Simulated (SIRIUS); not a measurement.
# CuO (P-6m2) in SIRIUS: a series of runs, part 3 of 4

SIRIUS 7.12.0. The steps go on from the part before.

**5. Equation of state, WC, 9.64 Å³/atom**

Contents of sirius.json:

```json
{
  "control": {
    "processing_unit": "cpu",
    "std_evp_solver_name": "lapack",
    "gen_evp_solver_name": "lapack",
    "verbosity": 2,
    "print_forces": false,
    "ortho_rf": true,
    "use_second_variation": true,
    "rmt_max": 3.0,
    "num_bands_to_print": 22,
    "save_wf": true
  },
  "parameters": {
    "electronic_structure_method": "full_potential_lapwlo",
    "xc_functionals": ["XC_GGA_X_WC", "XC_GGA_C_PBE"],
    "core_relativity": "dirac",
    "valence_relativity": "iora",
    "num_fv_states": 22,
    "smearing": "fermi_dirac",
    "smearing_width": 0.0018374661,
    "pw_cutoff": 24,
    "gk_cutoff": 4.62,
    "lmax_apw": 12,
    "lmax_rho": 8,
    "lmax_pot": 8,
    "num_mag_dims": 0,
    "auto_rmt": 0,
    "ngridk": [6, 6, 5],
    "shiftk": [0, 0, 0],
    "num_dft_iter": 80,
    "energy_tol": 1e-07,
    "density_tol": 1e-05,
    "use_symmetry": true
  },
  "settings": {"tol_ne": 1e-10},
  "iterative_solver": {"type": "exact"},
  "mixer": {"type": "anderson", "beta": 0.5, "max_history": 8},
  "unit_cell": {
    "lattice_vectors": [[5.3598776583, 0.0, 0.0], [-2.6799388197, 4.6417902158, 0.0], [0.0, 0.0, 5.2309750363]],
    "atom_types": ["Cu", "O"],
    "atom_files": {"Cu": "Cu.json", "O": "O.json"},
    "atoms": {"Cu": [[0.0, 0.0, 0.0]], "O": [[0.6666666667, 0.3333333333, 0.5]]}
  }
}
```

Contents of Cu.json:

```json
{
  "name": "copper",
  "symbol": "Cu",
  "number": 29,
  "mass": 63.546,
  "rmin": 1e-06,
  "rmt": 2.34,
  "nrmt": 800,
  "rinf": 15.61,
  "core": "1s2s2p",
  "valence": [
    {"basis": [{"enu": 0.02, "dme": 0, "n": 0, "auto": 0}, {"enu": 0.02, "dme": 1, "n": 0, "auto": 0}]},
    {"l": 0, "n": 1, "basis": [{"enu": 0.12, "dme": 0, "n": 0, "auto": 0}]},
    {"l": 1, "n": 2, "basis": [{"enu": 0.12, "dme": 0, "n": 0, "auto": 0}]},
    {"l": 2, "n": 3, "basis": [{"enu": 0.12, "dme": 0, "n": 0, "auto": 0}]},
    {"l": 3, "n": 4, "basis": [{"enu": 0.12, "dme": 0, "n": 0, "auto": 0}]}
  ],
  "lo": [
    {"l": 0, "basis": [{"enu": 0.12, "dme": 0, "n": 0, "auto": 0}, {"enu": 0.12, "dme": 1, "n": 0, "auto": 0}]},
    {
      "l": 0,
      "basis": [{"enu": -3.8859, "dme": 0, "n": 3, "auto": 1}, {"enu": -3.8859, "dme": 1, "n": 3, "auto": 1}]
    },
    {
      "l": 0,
      "basis": [{"enu": -3.8859, "dme": 1, "n": 3, "auto": 1}, {"enu": 0.12, "dme": 0, "n": 0, "auto": 0}]
    },
    {"l": 0, "basis": [{"enu": 0.12, "dme": 0, "n": 0, "auto": 0}, {"enu": 3.0421, "dme": 0, "n": 0, "auto": 0}]},
    {"l": 1, "basis": [{"enu": 0.12, "dme": 0, "n": 0, "auto": 0}, {"enu": 0.12, "dme": 1, "n": 0, "auto": 0}]},
    {
      "l": 1,
      "basis": [{"enu": -2.3453, "dme": 0, "n": 3, "auto": 1}, {"enu": -2.3453, "dme": 1, "n": 3, "auto": 1}]
    },
    {
      "l": 1,
      "basis": [{"enu": -2.3453, "dme": 1, "n": 3, "auto": 1}, {"enu": 0.12, "dme": 0, "n": 0, "auto": 0}]
    },
    {"l": 1, "basis": [{"enu": 0.12, "dme": 0, "n": 0, "auto": 0}, {"enu": 3.4804, "dme": 0, "n": 0, "auto": 0}]},
    {"l": 2, "basis": [{"enu": 0.12, "dme": 0, "n": 0, "auto": 0}, {"enu": 0.12, "dme": 1, "n": 0, "auto": 0}]},
    {"l": 2, "basis": [{"enu": 0.12, "dme": 1, "n": 0, "auto": 0}, {"enu": 0.12, "dme": 2, "n": 0, "auto": 0}]},
    {"l": 2, "basis": [{"enu": 0.12, "dme": 0, "n": 0, "auto": 0}, {"enu": 2.969, "dme": 0, "n": 0, "auto": 0}]},
    {"l": 3, "basis": [{"enu": 0.12, "dme": 0, "n": 0, "auto": 0}, {"enu": 0.12, "dme": 1, "n": 0, "auto": 0}]},
    {"l": 3, "basis": [{"enu": 0.12, "dme": 0, "n": 0, "auto": 0}, {"enu": 3.2977, "dme": 0, "n": 0, "auto": 0}]}
  ],
  "free_atom": [... radial grid and density of the free atom, the start of the SCF ...]
}
```

Contents of O.json:

```json
{
  "name": "oxygen",
  "symbol": "O",
  "number": 8,
  "mass": 15.9994,
  "rmin": 1e-06,
  "rmt": 1.56,
  "nrmt": 800,
  "rinf": 11.55,
  "core": "1s",
  "valence": [
    {"basis": [{"enu": 0.02, "dme": 0, "n": 0, "auto": 0}, {"enu": 0.02, "dme": 1, "n": 0, "auto": 0}]},
    {"l": 0, "n": 1, "basis": [{"enu": -0.0972, "dme": 0, "n": 0, "auto": 0}]},
    {"l": 1, "n": 2, "basis": [{"enu": 0.12, "dme": 0, "n": 0, "auto": 0}]},
    {"l": 2, "n": 3, "basis": [{"enu": 0.12, "dme": 0, "n": 0, "auto": 0}]},
    {"l": 3, "n": 4, "basis": [{"enu": 0.12, "dme": 0, "n": 0, "auto": 0}]}
  ],
  "lo": [
    {
      "l": 0,
      "basis": [{"enu": -0.0972, "dme": 0, "n": 0, "auto": 0}, {"enu": -0.0972, "dme": 1, "n": 0, "auto": 0}]
    },
    {
      "l": 0,
      "basis": [{"enu": -0.0972, "dme": 1, "n": 0, "auto": 0}, {"enu": -0.0972, "dme": 2, "n": 0, "auto": 0}]
    },
    {
      "l": 0,
      "basis": [{"enu": -0.0972, "dme": 0, "n": 0, "auto": 0}, {"enu": 4.8338, "dme": 0, "n": 0, "auto": 0}]
    },
    {"l": 1, "basis": [{"enu": 0.12, "dme": 0, "n": 0, "auto": 0}, {"enu": 0.12, "dme": 1, "n": 0, "auto": 0}]},
    {"l": 1, "basis": [{"enu": 0.12, "dme": 1, "n": 0, "auto": 0}, {"enu": 0.12, "dme": 2, "n": 0, "auto": 0}]},
    {"l": 1, "basis": [{"enu": 0.12, "dme": 0, "n": 0, "auto": 0}, {"enu": 5.7906, "dme": 0, "n": 0, "auto": 0}]},
    {"l": 2, "basis": [{"enu": 0.12, "dme": 0, "n": 0, "auto": 0}, {"enu": 0.12, "dme": 1, "n": 0, "auto": 0}]},
    {"l": 2, "basis": [{"enu": 0.12, "dme": 1, "n": 0, "auto": 0}, {"enu": 0.12, "dme": 2, "n": 0, "auto": 0}]},
    {"l": 2, "basis": [{"enu": 0.12, "dme": 0, "n": 0, "auto": 0}, {"enu": 6.5303, "dme": 0, "n": 0, "auto": 0}]},
    {"l": 3, "basis": [{"enu": 0.12, "dme": 0, "n": 0, "auto": 0}, {"enu": 0.12, "dme": 1, "n": 0, "auto": 0}]}
  ],
  "free_atom": [... radial grid and density of the free atom, the start of the SCF ...]
}
```

Contents of sirius_start.json:

```json
{
  "control": {
    "processing_unit": "cpu",
    "std_evp_solver_name": "lapack",
    "gen_evp_solver_name": "lapack",
    "verbosity": 1,
    "print_forces": false,
    "ortho_rf": true,
    "use_second_variation": true,
    "rmt_max": 3.0,
    "num_bands_to_print": 22,
    "save_wf": false
  },
  "parameters": {
    "electronic_structure_method": "full_potential_lapwlo",
    "xc_functionals": ["XC_LDA_X", "XC_LDA_C_PW"],
    "core_relativity": "dirac",
    "valence_relativity": "iora",
    "num_fv_states": 22,
    "smearing": "fermi_dirac",
    "smearing_width": 0.0055123983,
    "pw_cutoff": 24,
    "gk_cutoff": 3.69,
    "lmax_apw": 12,
    "lmax_rho": 8,
    "lmax_pot": 8,
    "num_mag_dims": 0,
    "auto_rmt": 0,
    "ngridk": [2, 2, 2],
    "shiftk": [0, 0, 0],
    "num_dft_iter": 30,
    "energy_tol": 0.01,
    "density_tol": 0.05,
    "use_symmetry": true
  },
  "settings": {"tol_ne": 1e-10},
  "iterative_solver": {"type": "exact"},
  "mixer": {"type": "anderson", "beta": 0.5, "max_history": 8},
  "unit_cell": {
    "lattice_vectors": [[5.3598776583, 0.0, 0.0], [-2.6799388197, 4.6417902158, 0.0], [0.0, 0.0, 5.2309750363]],
    "atom_types": ["Cu", "O"],
    "atom_files": {"Cu": "Cu.json", "O": "O.json"},
    "atoms": {"Cu": [[0.0, 0.0, 0.0]], "O": [[0.6666666667, 0.3333333333, 0.5]]}
  }
}
```

On the command line:

```bash
OMP_NUM_THREADS=2 sirius.scf --input=sirius_start.json --output=start.json
OMP_NUM_THREADS=2 sirius.scf --input=sirius.json --output=output.json --task=1
```

Run time: 32 s. Hardware: 2 threads of Arm Neoverse V2, shared host; peak memory 0.45 GiB.

Results (log left out):

```yaml
Free_energy: -47067.2648 eV
Band_gap_on_the_k_mesh: none (metal or under the smearing width)
All_electrons_inside_the_program's_atomic_spheres: Cu 28.00; O 6.91 (radii Cu 2.34, O 1.56 bohr)
```

Caveat: the k mesh is coarse (spacing up to 0.45 Å⁻¹), so the values aren't converged; an odd number of electrons without spin polarisation forces a metal; a magnetic or distorted state may lie lower; the run has no spin polarisation; semilocal functionals often make such compounds metallic where correlation or magnetic order opens a gap, which also shifts bond lengths.

**6. Equation of state, WC, 9.84 Å³/atom (volume scaled by 1.02)**

sirius.json: that of step 5 with these lines changed.

```diff
@@ -39,3 +39,3 @@
   "unit_cell": {
-    "lattice_vectors": [[5.3598776583, 0.0, 0.0], [-2.6799388197, 4.6417902158, 0.0], [0.0, 0.0, 5.2309750363]],
+    "lattice_vectors": [[5.3953745713, 0.0, 0.0], [-2.6976872762, 4.6725314442, 0.0], [0.0, 0.0, 5.2656182647]],
     "atom_types": ["Cu", "O"],
```

Contents of Cu.json:

```json
{
  "name": "copper",
  "symbol": "Cu",
  "number": 29,
  "mass": 63.546,
  "rmin": 1e-06,
  "rmt": 2.34,
  "nrmt": 800,
  "rinf": 15.61,
  "core": "1s2s2p",
  "valence": [
    {"basis": [{"enu": 0.01, "dme": 0, "n": 0, "auto": 0}, {"enu": 0.01, "dme": 1, "n": 0, "auto": 0}]},
    {"l": 0, "n": 1, "basis": [{"enu": 0.11, "dme": 0, "n": 0, "auto": 0}]},
    {"l": 1, "n": 2, "basis": [{"enu": 0.11, "dme": 0, "n": 0, "auto": 0}]},
    {"l": 2, "n": 3, "basis": [{"enu": 0.11, "dme": 0, "n": 0, "auto": 0}]},
    {"l": 3, "n": 4, "basis": [{"enu": 0.11, "dme": 0, "n": 0, "auto": 0}]}
  ],
  "lo": [
    {"l": 0, "basis": [{"enu": 0.11, "dme": 0, "n": 0, "auto": 0}, {"enu": 0.11, "dme": 1, "n": 0, "auto": 0}]},
    {
      "l": 0,
      "basis": [{"enu": -3.8959, "dme": 0, "n": 3, "auto": 1}, {"enu": -3.8959, "dme": 1, "n": 3, "auto": 1}]
    },
    {
      "l": 0,
      "basis": [{"enu": -3.8959, "dme": 1, "n": 3, "auto": 1}, {"enu": 0.11, "dme": 0, "n": 0, "auto": 0}]
    },
    {"l": 0, "basis": [{"enu": 0.11, "dme": 0, "n": 0, "auto": 0}, {"enu": 3.0321, "dme": 0, "n": 0, "auto": 0}]},
    {"l": 1, "basis": [{"enu": 0.11, "dme": 0, "n": 0, "auto": 0}, {"enu": 0.11, "dme": 1, "n": 0, "auto": 0}]},
    {
      "l": 1,
      "basis": [{"enu": -2.3553, "dme": 0, "n": 3, "auto": 1}, {"enu": -2.3553, "dme": 1, "n": 3, "auto": 1}]
    },
    {
      "l": 1,
      "basis": [{"enu": -2.3553, "dme": 1, "n": 3, "auto": 1}, {"enu": 0.11, "dme": 0, "n": 0, "auto": 0}]
    },
    {"l": 1, "basis": [{"enu": 0.11, "dme": 0, "n": 0, "auto": 0}, {"enu": 3.4704, "dme": 0, "n": 0, "auto": 0}]},
    {"l": 2, "basis": [{"enu": 0.11, "dme": 0, "n": 0, "auto": 0}, {"enu": 0.11, "dme": 1, "n": 0, "auto": 0}]},
    {"l": 2, "basis": [{"enu": 0.11, "dme": 1, "n": 0, "auto": 0}, {"enu": 0.11, "dme": 2, "n": 0, "auto": 0}]},
    {"l": 2, "basis": [{"enu": 0.11, "dme": 0, "n": 0, "auto": 0}, {"enu": 2.959, "dme": 0, "n": 0, "auto": 0}]},
    {"l": 3, "basis": [{"enu": 0.11, "dme": 0, "n": 0, "auto": 0}, {"enu": 0.11, "dme": 1, "n": 0, "auto": 0}]},
    {"l": 3, "basis": [{"enu": 0.11, "dme": 0, "n": 0, "auto": 0}, {"enu": 3.2877, "dme": 0, "n": 0, "auto": 0}]}
  ],
  "free_atom": [... radial grid and density of the free atom, the start of the SCF ...]
}
```

Contents of O.json:

```json
{
  "name": "oxygen",
  "symbol": "O",
  "number": 8,
  "mass": 15.9994,
  "rmin": 1e-06,
  "rmt": 1.56,
  "nrmt": 800,
  "rinf": 11.55,
  "core": "1s",
  "valence": [
    {"basis": [{"enu": 0.01, "dme": 0, "n": 0, "auto": 0}, {"enu": 0.01, "dme": 1, "n": 0, "auto": 0}]},
    {"l": 0, "n": 1, "basis": [{"enu": -0.1072, "dme": 0, "n": 0, "auto": 0}]},
    {"l": 1, "n": 2, "basis": [{"enu": 0.11, "dme": 0, "n": 0, "auto": 0}]},
    {"l": 2, "n": 3, "basis": [{"enu": 0.11, "dme": 0, "n": 0, "auto": 0}]},
    {"l": 3, "n": 4, "basis": [{"enu": 0.11, "dme": 0, "n": 0, "auto": 0}]}
  ],
  "lo": [
    {
      "l": 0,
      "basis": [{"enu": -0.1072, "dme": 0, "n": 0, "auto": 0}, {"enu": -0.1072, "dme": 1, "n": 0, "auto": 0}]
    },
    {
      "l": 0,
      "basis": [{"enu": -0.1072, "dme": 1, "n": 0, "auto": 0}, {"enu": -0.1072, "dme": 2, "n": 0, "auto": 0}]
    },
    {
      "l": 0,
      "basis": [{"enu": -0.1072, "dme": 0, "n": 0, "auto": 0}, {"enu": 4.8238, "dme": 0, "n": 0, "auto": 0}]
    },
    {"l": 1, "basis": [{"enu": 0.11, "dme": 0, "n": 0, "auto": 0}, {"enu": 0.11, "dme": 1, "n": 0, "auto": 0}]},
    {"l": 1, "basis": [{"enu": 0.11, "dme": 1, "n": 0, "auto": 0}, {"enu": 0.11, "dme": 2, "n": 0, "auto": 0}]},
    {"l": 1, "basis": [{"enu": 0.11, "dme": 0, "n": 0, "auto": 0}, {"enu": 5.7806, "dme": 0, "n": 0, "auto": 0}]},
    {"l": 2, "basis": [{"enu": 0.11, "dme": 0, "n": 0, "auto": 0}, {"enu": 0.11, "dme": 1, "n": 0, "auto": 0}]},
    {"l": 2, "basis": [{"enu": 0.11, "dme": 1, "n": 0, "auto": 0}, {"enu": 0.11, "dme": 2, "n": 0, "auto": 0}]},
    {"l": 2, "basis": [{"enu": 0.11, "dme": 0, "n": 0, "auto": 0}, {"enu": 6.5203, "dme": 0, "n": 0, "auto": 0}]},
    {"l": 3, "basis": [{"enu": 0.11, "dme": 0, "n": 0, "auto": 0}, {"enu": 0.11, "dme": 1, "n": 0, "auto": 0}]}
  ],
  "free_atom": [... radial grid and density of the free atom, the start of the SCF ...]
}
```

sirius_start.json: that of step 5 with these lines changed.

```diff
@@ -39,3 +39,3 @@
   "unit_cell": {
-    "lattice_vectors": [[5.3598776583, 0.0, 0.0], [-2.6799388197, 4.6417902158, 0.0], [0.0, 0.0, 5.2309750363]],
+    "lattice_vectors": [[5.3953745713, 0.0, 0.0], [-2.6976872762, 4.6725314442, 0.0], [0.0, 0.0, 5.2656182647]],
     "atom_types": ["Cu", "O"],
```

Potentials or basis: all-electron FP-LAPW, apw+lo standard.

On the command line:

```bash
OMP_NUM_THREADS=2 sirius.scf --input=sirius_start.json --output=start.json
OMP_NUM_THREADS=2 sirius.scf --input=sirius.json --output=output.json --task=1
```

It took 30 s on 2 threads of Arm Neoverse V2, shared host; peak memory 0.45 GiB.

The run converged. Its results:

| Item | Value |
| --- | --- |
| Free energy | -47067.2387 eV |
| Band gap on the k mesh | none (metal or under the smearing width) |
| All electrons inside the program's atomic spheres | Cu 27.97; O 6.90 (radii Cu 2.34, O 1.56 bohr) |

Caveat: the k mesh is coarse (spacing up to 0.45 Å⁻¹), so the values aren't converged; an odd number of electrons without spin polarisation forces a metal; a magnetic or distorted state may lie lower; the run has no spin polarisation; semilocal functionals often make such compounds metallic where correlation or magnetic order opens a gap, which also shifts bond lengths.

(Continued in part 4 of 4.)
